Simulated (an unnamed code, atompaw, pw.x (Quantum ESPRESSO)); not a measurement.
## phosphorus: does the PAW (atompaw) potential hold in the solid?

phosphorus, PAW, made with atompaw 4.2.0.5 (PBEsol, scalar-relativistic). Core [Ne], reference 3s2 3p3. Waves: 3s (bound): rc 1.45 bohr; 3s channel at -0.2 Ry: rc 1.45 bohr; 3p (bound): rc 2.00 bohr; 3p channel at 4.2 Ry: rc 2.00 bohr; 3d channel at 0.1 Ry: rc 2.00 bohr; 3d channel at 1.75 Ry: rc 1.80 bohr. Local part: bessel scheme, radius 1.80 bohr. Core correction: smooth core density matched at 1.10 bohr. Augmentation charge: sinc compensation charge, radius 1.45 bohr; PAW radius 2.00 bohr; waves and projectors: custom polynom2 7 10 vanderbiltortho.

Crystal test: diamond P in pw.x 7.5, no spin, 9³ k-points, Fermi–Dirac smearing 0.01 Ry, cutoffs 40/400 Ry. The reference is all-electron LAPW (unnamed code) with the same functional, mesh and smearing; V0 and B0 come from Birch–Murnaghan fits to the pressures at five volumes. Errors are pseudo minus all-electron; Δ is the rms difference of the E(V) curves that follow from these fits, minima aligned, over ±6 % about the mean V0. Mesh and smearing are coarse, so the numbers serve the comparison and aren't converged zero-temperature values; the lattice is a test structure that the element need not adopt.

| V (Å³/atom) | P all-electron (GPa) | P pseudo (GPa) |
| --- | --- | --- |
| 18.573 | 2.39 | 2.58 |
| 19.061 | 1.03 | 1.20 |
| 19.550 | -0.20 | -0.04 |
| 20.039 | -1.32 | -1.18 |
| 20.527 | -2.35 | -2.22 |

All-electron: a0 = 5.380 Å (V0 = 19.47 Å³/atom), B0 = 47.6 GPa.

Pseudopotential: mean pressure error (GPa): +0.16; a0 (Å): 5.386; a0 error (%): +0.11; B0 error (%): +0.5; Δ (meV/atom): 0.7.

Question: At the middle volume, how do free energy and pressure move when the wave cutoff is lowered (ecutrho held at 400 Ry)?

Answer:

| cutoff (Ry) | shift of F (meV/atom) | shift of P (GPa) |
| --- | --- | --- |
| 18 | +50.4 | -2.28 |
| 24 | +2.0 | -0.14 |
| 32 | +0.6 | -0.01 |

The run at the middle volume (35 k-points, 7 iterations) took about 14 s on one core of a shared host (AMD EPYC 7R43 64-Core Processor, 256 threads, 1004 GiB, load 68).
